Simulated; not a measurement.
# CoAs2: properties at the relaxed cell

The task here is to estimate one member of a computed series from the others.

Program: an electronic-structure code. Level of theory: DFT PBE, scalar-relativistic, plane waves, PAW. These are calculated values, not measurements.

1 further run of the same task is left out (set aside as unsound or not needed).

**The starting structure**

Symmetry: Pnnm, No. 58, orthorhombic system. The conventional cell has a = 5.113 Å, b = 5.900 Å, c = 3.118 Å, α = 90.00°, β = 90.00°, γ = 90.00°. Co (site symmetry 2/m) is surrounded by 6 As at 2.35 to 2.37 Å. As (site symmetry m) has 3 Co at 2.35 to 2.37 Å and 1 As at 2.51 Å as nearest neighbours.

Coordinates:

```xyz
6
Lattice="5.1134 0.0000 0.0000 0.0000 5.8997 0.0000 0.0000 0.0000 3.1177" Properties=species:S:1:pos:R:3 pbc="T T T"
Co    2.5567    2.9498    1.5588
Co    0.0000    0.0000    0.0000
As    3.5188    0.8028    1.5588
As    1.5947    5.0968    1.5588
As    0.9620    2.1470    0.0000
As    4.1514    3.7527    0.0000
```

It goes back to an entry of the Materials Project, which need not be the stable form.

This cell was relaxed beforehand with the same method: volume 15.68 Å³/atom, gap on the mesh none (metal).

Set-up of the first run:

The input, input.yaml:

```yaml
crystal:
  lattice:
    - [5.1134379787, 0.0, 0.0]
    - [0.0, 5.8996937342, 0.0]
    - [0.0, 0.0, 3.1176705044]
  atoms:
    - { symbol: Co, position: [0.5, 0.5, 0.5] }
    - { symbol: Co, position: [0.0, 0.0, 0.0] }
    - { symbol: As, position: [0.688140577, 0.1360823972, 0.5] }
    - { symbol: As, position: [0.311859423, 0.8639176028, 0.5] }
    - { symbol: As, position: [0.188140577, 0.3639176028, 0.0] }
    - { symbol: As, position: [0.811859423, 0.6360823972, 0.0] }
basis:
  ecutwfc: 420
kpoints:
  mp_grid: { grid: [8, 6, 12] }
hamiltonian:
  xc: pbesol
scf:
  occupations: { method: gaussian, width: 0.1 }
output:
  forces: true
  stress: true
  eigenvalues: true
relax:
  adjacent_minimum: "off"
  f_tol: 0.005
  max_steps: 50
  cell: { stress_tol: 0.05 }
```

Started as:

```bash
$ dft run input.yaml --threads 4 --pin off --max-ram 10240MiB --backend cpu --events-out ev --progress --plain --runs-dir out
```

Among the steps run: Relaxing with PBEsol; The cell under LDA; The cell under PBE+D3(BJ).

One table of the session follows, with a row left open; its other results are not shown here.

| functional | a (Å) | b (Å) | c (Å) | volume (Å³/atom) |
| --- | --- | --- | --- | --- |
| PBE | 5.113 | 5.900 | 3.118 | 15.68 |
| PBEsol | 5.059 | 5.822 | 3.058 | 15.01 |
| LDA | ? | ? | ? | ? |
| PBE+D3(BJ) | 5.079 | 5.840 | 3.053 | 15.09 |

Estimate the missing values for LDA.

**Answer.** a (Å): 5.012; b (Å): 5.774; c (Å): 3.043; volume (Å³/atom): 14.68. In the column «a (Å)» it is the lowest.

The volumes rise in the order LDA, PBEsol, PBE+D3(BJ), PBE, over 6.8 %. The final runs have no spin polarisation, so no magnetic state was tried and one may lie lower.

Wall-clock times with 6 atoms in the input, where recorded: PBE+D3(BJ) cell relaxation, 2.6 min; PBE cell relaxation, 2.8 min; PBEsol cell relaxation, 2.9 min; LDA cell relaxation, 3 min. They ran on 4 threads (processor not recorded). This isn't a like-for-like benchmark. The program was a development build.
